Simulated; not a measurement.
Input

```yaml
crystal:
  lattice:
    - [-1.5436774558, 1.5436774558, 1.5436774558]
    - [1.5436774558, -1.5436774558, 1.5436774558]
    - [1.5436774558, 1.5436774558, -1.5436774558]
  atoms:
    - { symbol: Re, position: [0.0, 0.0, 0.0] }
hamiltonian:
  xc: rpbe
  pseudopotentials:
    kind: paw
    paw:
      Re: "pseudopotentials/Re.paw"
basis:
  ecutwfc: 420
  fft_grid_basis: typed
kpoints:
  mp_grid: { grid: [14, 14, 14], shift: [0, 0, 0] }
magnetization:
  spin_polarized: false
scf:
  occupations: { method: fermi_dirac, width: 0.1 }
relax:
  max_steps: 60
  f_tol: 0.01
  cell: {}
output:
  write_density: true
  write_potential: true
  elf: true
  volumetric_format: npy
```

Output

```
Engine: dft, aarch64-unknown-linux-gnu
Pseudopotentials: kind: paw
Pseudopotential: Re, paw, valence charge 15, recommended cutoff 420 eV (normal) 
Functional definition: RPBE
  parameter kappa = 0.804
  parameter beta = 0.06672455060314922
  exchange = rpbe_x(kappa = kappa, mu = beta*pi^2/3)
  correlation = pbe_c(beta = beta)
Crystal: 1 atoms, lattice volume = 14.714 Å³
Basis set: ecut = 420 eV, 321 PW (Γ), exchange–correlation on 36×36×36 points (8 copies of the dense FFT grid, shifted against one another)
Bands: 12, of which v1, the nominal top of the filled ones, is band 8 counted from 1 (7 counted from 0)
Symmetry: 48 space group operations
Space group: Im-3m (ITA 229), of the structure as read, at distance tolerance 2.5e-5 Å
k-points: 104 of 2744
Non-local potential: Re, projectors of the file, l = 0: 3, l = 1: 2, l = 2: 2, l = 3: 1
PAW form: soft (Blöchl's): semilocal exchange-correlation on the pseudo side does not see the compensation charge
PAW frozen core: Re, regenerated for the run's functional, and the local potential with it (the file was generated under x = pbe(κ = 0.804, μ = 0.2195149727645171), c = pbe(β = 0.06672455060314922))
PAW one-centre angular grid: Re, 590 points (default); XC on 64 Gauss nodes
Initial density: superposition of atomic densities (neutral atoms: chi_scale 0, normalization atom), corrected by the library's trained network
Initial wavefunctions: pseudopotential atomic-orbital guess
Functional: x = rpbe, c = pbe(β = 0.06672455060314922)
SCF iter   1: F=—  HF=-10880.707782 eV  |F-HF|=—  |Δ(HF+E_count)|=         —  Δρ=5.93e-3  dr2=1.79e-3  ethr=1.77e-3  ⟨swp⟩=5.0  Hψ=6518  notcnv=0
SCF iter   2: F=—  HF=-10880.707959 eV  |F-HF|=—  |Δ(HF+E_count)|=   1.77e-4  Δρ=2.90e-3  dr2=3.21e-4  ethr=1.19e-5  ⟨swp⟩=1.7  Hψ=2274  notcnv=0
SCF iter   3: F=—  HF=-10880.708092 eV  |F-HF|=—  |Δ(HF+E_count)|=   1.33e-4  Δρ=4.94e-4  dr2=1.50e-5  ethr=2.14e-6  ⟨swp⟩=2.0  Hψ=1833  notcnv=0
SCF iter   4: F=—  HF=-10880.708100 eV  |F-HF|=—  |Δ(HF+E_count)|=   7.34e-6  Δρ=7.84e-5  dr2=2.20e-7  ethr=9.98e-8  ⟨swp⟩=2.2  Hψ=1712  notcnv=0
iter 5 did not close the SCF: its close was put off for the readings that it lacked (scf_convergence_deferred on its scf_iter line)
SCF iter   5: F=-10880.708100 eV  HF=-10880.708100 eV  |F-HF|=2.70e-8  |Δ(HF+E_count)|=   2.05e-7  Δρ=2.71e-5  dr2=4.06e-8  ethr=1.47e-9  ⟨swp⟩=2.0  Hψ=2028  notcnv=0
SCF iter   6: F=-10880.708100 eV  HF=-10880.708100 eV  |F-HF|=2.21e-9  |Δ(HF+E_count)|=   1.66e-8  Δρ=7.78e-6  dr2=3.20e-9  ethr=2.71e-10  ⟨swp⟩=4.9  Hψ=6337  notcnv=0
SCF 1 converged in 6 iterations: F = -10880.708100 eV  dr2 = 3.20e-9
...
SCF iter   2: F=—  HF=-10880.729853 eV  |F-HF|=—  |Δ(HF+E_count)|=   2.41e-6  Δρ=7.86e-5  dr2=1.13e-7  ethr=4.35e-9  ⟨swp⟩=2.5  Hψ=1985  notcnv=0
SCF iter   3: F=—  HF=-10880.729853 eV  |F-HF|=—  |Δ(HF+E_count)|=   1.20e-7  Δρ=1.20e-5  dr2=4.74e-9  ethr=7.55e-10  ⟨swp⟩=2.8  Hψ=2009  notcnv=0
SCF iter   4: F=—  HF=-10880.729853 eV  |F-HF|=—  |Δ(HF+E_count)|=   5.16e-9  Δρ=2.62e-6  dr2=2.70e-10  ethr=3.16e-11  ⟨swp⟩=2.1  Hψ=2029  notcnv=0
SCF iter   5: F=-10880.729853 eV  HF=-10880.729853 eV  |F-HF|=3.64e-12  |Δ(HF+E_count)|=  1.69e-10  Δρ=2.03e-7  dr2=1.59e-12  ethr=1.00e-12  ⟨swp⟩=3.6  Hψ=4976  notcnv=0
SCF 5 converged in 5 iterations: F = -10880.729853 eV  dr2 = 1.59e-12
relax step   5: F+E_penalty+E_count = -10880.72985298 eV  Δ(F+E_penalty+E_count) = -6.339e-4 eV  max|allowed force component| = 0.000e0 eV/Å  Δτ_max = 0.0000 Å  P = +0.008 GPa  Ω = 15.254 Å³  stress off target by 8.21e-3 GPa  SCF on the basis re-selected at this cell (its energy is not comparable with the rows above)  (5 SCF iters)
basis re-selected at this cell: Δ(F+E_penalty+E_count) = -6.339e-4 eV, ΔP = -0.009 GPa vs the last step (what re-selecting the basis moved, of the pressure what is left beyond the Pulay correction that the steps carried, after the strain that the cell walked since its last selection, with what the two solves' SCF thresholds leave and, on support functions, any second-order correction that the steps lacked; it is no measure of the basis error at this ecutwfc). The dense FFT grid was sized anew with the basis: this SCF ran on 20×20×20 points, the steps before it on 18×18×18, so part of this shift can come from that change (see relax.cell in the input reference). This SCF's stress stands 8.21e-3 GPa from its target on what of the cell is left free (relax.cell.stress_tol is 5.00e-2 GPa) and its largest allowed force component is 0.00e0 eV/Å (relax.f_tol is 1.00e-2 eV/Å): within both
SCF converged after 5 iterations
Free energy (F): -10880.729853 eV
Harris-Foulkes:  -10880.729853 eV  (|F-HF|=3.64e-12)
Internal energy: -10880.694803 eV  (E = F + TS)
E sigma→0 (E₀):  -10880.712328 eV
Entropy (-TS):   -0.035050 eV (-35.050 meV/atom)
Fermi energy:    24.015195 eV
--- Per-component energies (eV) ---
  E_band       = -84.349480
  E_kinetic    = 539.507949
  E_local      = -786.028161  (includes V_loc(G=0)·N_el)
  E_nonlocal   = 47.971338
  E_hartree    = 279.935135
  E_xc         = -403.881486
  E_vxc        = -303.077382  (∫ρ·V_xc dr)
  E_paw        = -8671.441951  (= ΣΔE_a)
  E_vpaw       = -142.593396  (= ΣTr[D̂ρ^β])
  E_aug_tail   = -0.000081  (compensation charges beyond the density's cutoff)
  E_ewald      = -1886.739370
  E_core_change = -0.018175  (= ΣΔE_core)
  E_smearing   = -0.035050  (= −TS)
  E_closure    = 0.000000  (closes the sum)
  Σ components = -10880.729853   (vs F -10880.729853, Δ=0.00e0)
--- Forces (eV/Å), atoms counted from 1 ---
  atom   1  Re     0.00000000    -0.00000000     0.00000000
  max |Σ_I F_I| component: 1.23e-31 eV/Å
--- Stress (GPa, compression-positive) ---
        0.008212       0.000000       0.000000
        0.000000       0.008212       0.000000
        0.000000      -0.000000       0.008212
  P = ⅓ Tr σ = 0.0082 GPa (0.082 kbar)
--- Band table (eV; the first three rows and the last of 104) ---
  k-point 0: bands = ["-56.7499", "-18.0767", "-18.0767", "-18.0767", "13.4681", "21.3871", "21.3871", "21.3871", "24.7505", "24.7505", "38.5430", "38.5430"]
  k-point 1: bands = ["-56.7445", "-18.1340", "-18.0951", "-18.0769", "13.7109", "21.2528", "21.3628", "21.6163", "24.5508", "24.7557", "38.7270", "38.9434"]
  k-point 2: bands = ["-56.7296", "-18.2921", "-18.1461", "-18.0772", "14.3950", "20.8966", "21.2393", "22.2906", "24.1959", "24.7852", "39.0839", "40.0923"]
  k-point 103: bands = ["-56.5596", "-18.8481", "-18.8481", "-18.8481", "17.1683", "17.1683", "27.3792", "27.3792", "27.3792", "31.6060", "31.6060", "31.6060"]
--- Relaxed structure (4 steps of the walk, 3 accepted, 1 SCFs on fresh bases) ---
  F+E_penalty+E_count = -10880.72985298 eV   max|allowed force component| = 0.000e0 eV/Å   (the final SCF, on the basis selected at the relaxed cell)
  cell:  # Å, volume = 15.2538 Å³
    - [-1.5623284104568074, 1.5623284104568074, 1.5623284104568074]
    - [1.5623284104568074, -1.5623284104568074, 1.5623284104568074]
    - [1.5623284104568074, 1.5623284104568074, -1.5623284104568074]
  atoms:
    - { symbol: Re, position: [0.0, 0.0, 0.0] }
```

Run time: the RPBE relaxation behind this needed 3.4 s (wall time) on 2 threads (processor not recorded). The program was a development build.
